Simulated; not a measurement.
Computed with an electronic-structure code, DFT PBE, scalar-relativistic, plane waves, PAW. Settings: cutoff 420 eV, Γ-centred meshes spaced at most about 0.3 Å⁻¹, and about 0.25 Å⁻¹ or finer for metals (2π included), Gaussian smearing. Spin is collinear in cells that carry moments; the others ran without spin or lost their moments.

Temperature and zero-point effects are left out.

Two forms of TiTeAs3 were relaxed alike.

A. (no moments)

```
CELL_PARAMETERS angstrom
4.93027 0.00000 0.00000
0.00000 4.93027 0.00000
0.00000 0.00000 4.93027
ATOMIC_POSITIONS crystal
Ti 0.00000 0.00000 0.00000
Te 0.50000 0.50000 0.50000
As 0.50000 0.00000 0.00000
As 0.00000 0.50000 0.00000
As 0.00000 0.00000 0.50000
```

B. (parallel moments up to 1.8 μB)

```
CELL_PARAMETERS angstrom
5.21770 0.00000 0.00000
0.00000 5.21770 0.00000
0.00000 0.00000 5.21770
ATOMIC_POSITIONS crystal
Ti 0.00000 0.00000 0.00000
Te 0.50000 0.50000 0.50000
As 0.00000 0.50000 0.50000
As 0.50000 0.00000 0.50000
As 0.50000 0.50000 0.00000
```

Question: Which placement of the atoms is lower in energy, and by how much?

Answer: A is lower, by 0.94 eV/atom. The two share one framework of sites and differ in which element sits where. A has the cubic perovskite type, space group Pm-3m (No. 221), 24.0 Å³/atom and no gap on its mesh; B has the cubic perovskite type, space group Pm-3m (No. 221), 28.4 Å³/atom and no gap. Counting As atoms around Te and Ti (those within 1.25 times the shortest such distance or 1.15 times the sum of covalent radii, 1.27 where that leaves under three; the shortest distance is added where it exceeds 1.18 times the sum of covalent radii), A has Ti 6, Te 12 from 3.5 Å and B has Ti 12 from 3.7 Å, Te 6. Their magnetic states differ too. The denser one is the lower, and pressure would at first widen the difference. Even the lower one lies +0.19 eV/atom against the reference forms of the elements (uncorrected), so neither is stable at this level. In A, Ti is surrounded by 6 As at 2.47 Å; Te is surrounded by 12 As at 3.49 Å; As is surrounded by 2 Ti at 2.47 Å, 4 Te at 3.49 Å and 8 As at 3.49 Å. In B, around Ti lie 12 As at 3.69 Å; Te has 6 As at 2.61 Å; As has 2 Te at 2.61 Å, 4 Ti at 3.69 Å and 8 As at 3.69 Å. Both come from invented guesses. The lowest form computed isn't among them: it has space group Pmmm (No. 47), 23.0 Å³/atom and lies 230 meV/atom below the best shown.

These runs have no spin–orbit coupling, which can matter for Te. Another magnetic order may lie lower.
